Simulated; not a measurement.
Trial structure of HoAl3Br, not yet relaxed:

```
Ho Al Br
1.0
     2.59836    1.50016    4.32276
    -2.59836    1.50016    4.32276
     0.00000   -3.00033    4.32276
Ho Al Br
1 3 1
Direct
  0.50000 0.50000 0.50000
  0.00000 0.00000 0.50000
  0.50000 0.00000 0.00000
  0.00000 0.50000 0.00000
  0.00000 0.00000 0.00000
```

Theory: DFT PBE, scalar-relativistic, plane waves, PAW, and for the lanthanide a 4f-in-core norm-conserving potential. Settings: cutoff 690 eV, Γ-centred mesh 6×6×6 on the computed 5-atom cell, Gaussian smearing of 0.10 eV; no spin polarisation.

Formation energies are uncorrected and refer to the elements' standard structures at the same level. The references include crystalline Br.

Question: How far from equilibrium is it?

Answer: The pressure is 30.4 GPa (the mean over three directions, positive in compression), the largest force is 0.00 eV/Å (symmetry fixes the atoms), and the energy is +0.85 eV/atom against the elements. The shortest distance is 2.60 Å.

Question: Is it a good guess?

Answer: A rough one: relaxing gains about 0.70 eV/atom (the start's value is from the coarse mesh, so the gain is rough) in 10 ionic steps and ends at +0.15 eV/atom on the finer mesh. The symmetry stays R-3m (No. 166). The volume per atom grows by 51.6 %, from 20.2 to 30.7 Å³. The shortest distance goes from 2.60 Å (Ho–Al and Al–Al) to 2.96 Å (Ho–Al and Al–Al). Conventional cell: a = 5.921 Å, c = 15.146 Å. Ho is surrounded by 6 Al at 2.96 Å; Al has 2 Ho at 2.96 Å, 4 Al at 2.96 Å and 2 Br at 3.05 Å; Br is surrounded by 6 Al at 3.05 Å.

The last run used a 12×12×12 mesh for its 5-atom cell and Gaussian smearing of 0.10 eV. The reference form of Br is held partly by dispersion forces, which this level lacks. The relaxation can't lower the symmetry of the start, and the grade says only how near the guess is to its own end. Symmetry constrained the relaxation, so the result can be a saddle point. Another cell of HoAl3Br relaxed alike, in P4mm, lies 0.43 eV/atom lower, so this cell isn't the stable form at this level.

The lanthanide is trivalent by construction, without f bands, f moments or other valences. The reference runs of the other elements, and any phases without the lanthanide, used 420 eV, which shifts energies against them by under 10 meV/atom. The lanthanide's reference is the lowest of its hcp, dhcp and fcc cells.

Wall time of the runs with 5 atoms in the input, where recorded: PBE single point, 19 s; PBE cell relaxation (3 runs), 2.6 to 6.5 min each. They ran on one thread of Intel Xeon at 2.5 GHz (Skylake/Cascade Lake). Launch command: `dft run input.yaml --threads 1 --pin off --max-ram 2560MiB --backend cpu --events-out ev --progress --plain --runs-dir out`. Each time covers all that its run computed. The hosts were shared with other jobs. The program was a development build.
